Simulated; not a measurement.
Theory: DFT PBE, scalar-relativistic, plane waves, PAW. Settings: cutoff 420 eV, Γ-centred meshes spaced at most about 0.3 Å⁻¹, and about 0.25 Å⁻¹ or finer for metals (2π included), Gaussian smearing. No spin polarisation.

Each guess is relaxed in cell and atoms at zero pressure, on a coarse mesh first where it starts far from rest and then on a converged one. The steps can't lower the symmetry of the start, but it can rise. Energies are static (0 K, no zero-point motion).

Two unrelaxed guesses for ZnCd₂S₃:

A.

```yaml
crystal:
  lattice:
    - [3.97638, 0.00000, 0.00000]
    - [-1.98819, 3.44364, 0.00000]
    - [0.00000, 0.00000, 19.49592]
  atoms:
    - { symbol: Zn, position: [0.00000, 0.00000, 0.00000] }
    - { symbol: Zn, position: [0.00000, 0.00000, 0.50000] }
    - { symbol: Cd, position: [0.33333, 0.66667, 0.16667] }
    - { symbol: Cd, position: [0.66667, 0.33333, 0.66667] }
    - { symbol: Cd, position: [0.66667, 0.33333, 0.33333] }
    - { symbol: Cd, position: [0.33333, 0.66667, 0.83333] }
    - { symbol: S, position: [0.00000, 0.00000, 0.12500] }
    - { symbol: S, position: [0.00000, 0.00000, 0.62500] }
    - { symbol: S, position: [0.33333, 0.66667, 0.29167] }
    - { symbol: S, position: [0.66667, 0.33333, 0.79167] }
    - { symbol: S, position: [0.66667, 0.33333, 0.45833] }
    - { symbol: S, position: [0.33333, 0.66667, 0.95833] }
```

B.

```yaml
crystal:
  lattice:
    - [4.19983, 0.00000, 0.00000]
    - [0.00000, 4.19983, 0.00000]
    - [0.00000, 0.00000, 8.34680]
  atoms:
    - { symbol: Zn, position: [0.00000, 0.00000, 0.82338] }
    - { symbol: Cd, position: [0.00000, 0.50000, 0.39967] }
    - { symbol: Cd, position: [0.50000, 0.00000, 0.39967] }
    - { symbol: S, position: [0.00000, 0.50000, 0.91063] }
    - { symbol: S, position: [0.50000, 0.00000, 0.91063] }
    - { symbol: S, position: [0.00000, 0.00000, 0.45074] }
```

Task: Which guess leads to the lower structure, and by how much?

Result: A ends lower, by 0.54 eV/atom. A: P6_3mc at 22.2 Å³/atom → P6_3mc at 24.0 Å³/atom; B: P4mm at 24.5 Å³/atom → P4mm at 25.4 Å³/atom. Counting S atoms around Cd and Zn (those within 1.25 times the shortest such distance or 1.15 times the sum of covalent radii, 1.27 where that leaves under three; a plus sign parts nearer from farther groups), the end of A has Zn 4, Cd 4 and the end of B has Zn 5, Cd 1+2. End of A. Conventional cell: a = 4.067 Å, c = 20.125 Å. Around Zn lie 4 S at 2.35–2.45 Å; Cd on its first site has 4 S at 2.53–2.55 Å; around S on its first site lie 1 Zn at 2.35 Å and 3 Cd at 2.53 Å; 3 more sites not described. End of B. Conventional cell: a = 4.855 Å, c = 6.458 Å. Zn is surrounded by 5 S at 2.44–2.47 Å; around Cd lie 1 S at 2.42 Å and 2 S at 2.67 Å; around S on a site of symmetry 2mm lie 1 Cd at 2.42 Å and 2 Zn at 2.47 Å; 1 more site not described.

Ends held by symmetry can be saddle points. Neither end is the lowest form computed: that has Zn and Cd ordered on wurtzite sites, space group Cmc2_1 (No. 36) and lies 24 meV/atom below the better end. Some candidate types were left out of the draw beforehand, so a known form may be missing.
